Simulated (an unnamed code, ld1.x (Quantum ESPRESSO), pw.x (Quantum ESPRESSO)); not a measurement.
## From atom to crystal: TM potential for platinum

- Element: platinum
- Generator: ld1.x (Quantum ESPRESSO) 7.5
- Type: norm-conserving Troullier–Martins (Kleinman–Bylander form)
- Functional: PBE
- Relativity: scalar-relativistic
- Frozen core: [Xe] 4f14
- Valence charge: 10
- Reference configuration: 5d9.5 6s0.5 6p0
- Partial waves: 6p (bound, empty): rc 2.75 bohr; 5d (bound): rc 2.05 bohr; 6s (bound): rc 2.35 bohr
- Local potential: the s channel
- Core correction: Bessel-smoothed model core inside 1.05 bohr

Crystal test: diamond Pt in pw.x 7.5, no spin, 8³ k-points, Fermi–Dirac smearing 0.01 Ry, cutoffs 70/280 Ry. The reference is all-electron LAPW (unnamed code) with the same functional, mesh and smearing; V0 and B0 come from Birch–Murnaghan fits to the pressures at five volumes. Errors are pseudo minus all-electron; Δ is the rms difference of the E(V) curves that follow from these fits, minima aligned, over ±6 % about the mean V0. Mesh and smearing are coarse, so the numbers serve the comparison and aren't converged zero-temperature values; the lattice is a test structure that the element need not adopt.

All-electron: a0 = 5.784 Å (V0 = 24.18 Å³/atom), B0 = 111.9 GPa.

Q: How far does the potential miss the all-electron equation of state?

A: mean pressure error (GPa): +5.54; a0 (Å): 5.876; a0 error (%): +1.59; B0 error (%): -8.9; Δ (meV/atom): 27.4. The largest radius (2.75 bohr) exceeds half the bond length (2.37 bohr), so the spheres overlap, which is one possible source of error among others. This is a poor potential for the solid.

```tsv
V (Å³/atom)	P all-electron (GPa)	P pseudo (GPa)
22.974	6.61	13.18
23.578	3.04	9.03
24.183	-0.00	5.49
24.788	-2.58	2.45
25.392	-4.77	-0.15
```

Q: At the middle volume, how do free energy and pressure move when the wave cutoff is lowered (ecutrho kept at four times it)?

A:

```csv
cutoff (Ry),shift of F (meV/atom),shift of P (GPa)
32,+987.6,-40.41
42,+31.0,-1.97
56,+7.2,-0.04
```

Input at the middle volume:

```
&control
  calculation='scf', prefix='x', pseudo_dir='./', outdir='./tmp', tstress=.true., disk_io='low'
/
&system
  ibrav=0, nat=2, ntyp=1, ecutwfc=70, ecutrho=280, nbnd=18,
  occupations='smearing', smearing='fd', degauss=0.01
/
&electrons
  conv_thr=1e-09, mixing_beta=0.4, electron_maxstep=70
/
ATOMIC_SPECIES
Pt 1.0 Pt.UPF
CELL_PARAMETERS angstrom
  0.00000000 2.89181202 2.89181202
  2.89181202 0.00000000 2.89181202
  2.89181202 2.89181202 0.00000000
ATOMIC_POSITIONS crystal
Pt 0.0000 0.0000 0.0000
Pt 0.2500 0.2500 0.2500
K_POINTS automatic
8 8 8 0 0 0
```

```bash
pw.x < Pt.scf.in > Pt.scf.out
```

Lines of the output:

```
Message from routine setup:
     using ibrav=0 with symmetry is DISCOURAGED, use correct ibrav instead
     lattice parameter (alat)  =       7.7283  a.u.
     unit-cell volume          =     326.3899 (a.u.)^3
     number of electrons       =        20.00
     number of Kohn-Sham states=           18
     kinetic-energy cutoff     =      70.0000  Ry
     charge density cutoff     =     280.0000  Ry
     scf convergence threshold =      1.0E-09
     Exchange-correlation= PBE
     number of k points=    29  Fermi-Dirac smearing, width (Ry)=  0.0100
     iteration #  1     ecut=    70.00 Ry     beta= 0.40
     total energy              =    -194.36160838 Ry
     estimated scf accuracy    <       0.42937874 Ry
     iteration #  2     ecut=    70.00 Ry     beta= 0.40
     total energy              =    -194.45294427 Ry
     estimated scf accuracy    <       0.00730044 Ry
     iteration #  3     ecut=    70.00 Ry     beta= 0.40
     c_bands:  1 eigenvalues not converged
     total energy              =    -194.45375711 Ry
     estimated scf accuracy    <       0.00159912 Ry
     iteration #  4     ecut=    70.00 Ry     beta= 0.40
     total energy              =    -194.45385531 Ry
     estimated scf accuracy    <       0.00003669 Ry
     iteration #  5     ecut=    70.00 Ry     beta= 0.40
     total energy              =    -194.45385495 Ry
     estimated scf accuracy    <       0.00001601 Ry
     iteration #  6     ecut=    70.00 Ry     beta= 0.40
     total energy              =    -194.45385617 Ry
     estimated scf accuracy    <       0.00000221 Ry
     iteration #  7     ecut=    70.00 Ry     beta= 0.40
     total energy              =    -194.45385648 Ry
     estimated scf accuracy    <       0.00000017 Ry
     iteration #  8     ecut=    70.00 Ry     beta= 0.40
     total energy              =    -194.45385649 Ry
     estimated scf accuracy    <          6.2E-09 Ry
     iteration #  9     ecut=    70.00 Ry     beta= 0.40
     total energy              =    -194.45385649 Ry
     estimated scf accuracy    <          4.5E-09 Ry
     iteration # 10     ecut=    70.00 Ry     beta= 0.40
     the Fermi energy is     9.0470 ev
!    total energy              =    -194.45385649 Ry
     estimated scf accuracy    <          1.4E-10 Ry
     smearing contrib. (-TS)   =      -0.01931102 Ry
     The total energy is F=E-TS. E is the sum of the following terms:
     one-electron contribution =      -3.45862836 Ry
     hartree contribution      =      20.88685649 Ry
     xc contribution           =    -113.28891248 Ry
     ewald contribution        =     -98.57386113 Ry
     convergence has been achieved in  10 iterations
          total   stress  (Ry/bohr**3)                   (kbar)     P=       54.90
```

The run at the middle volume (29 k-points, 10 iterations) took about 25 s on one core of a shared host (Neoverse-V2, 96 threads, 742 GiB, load 29).
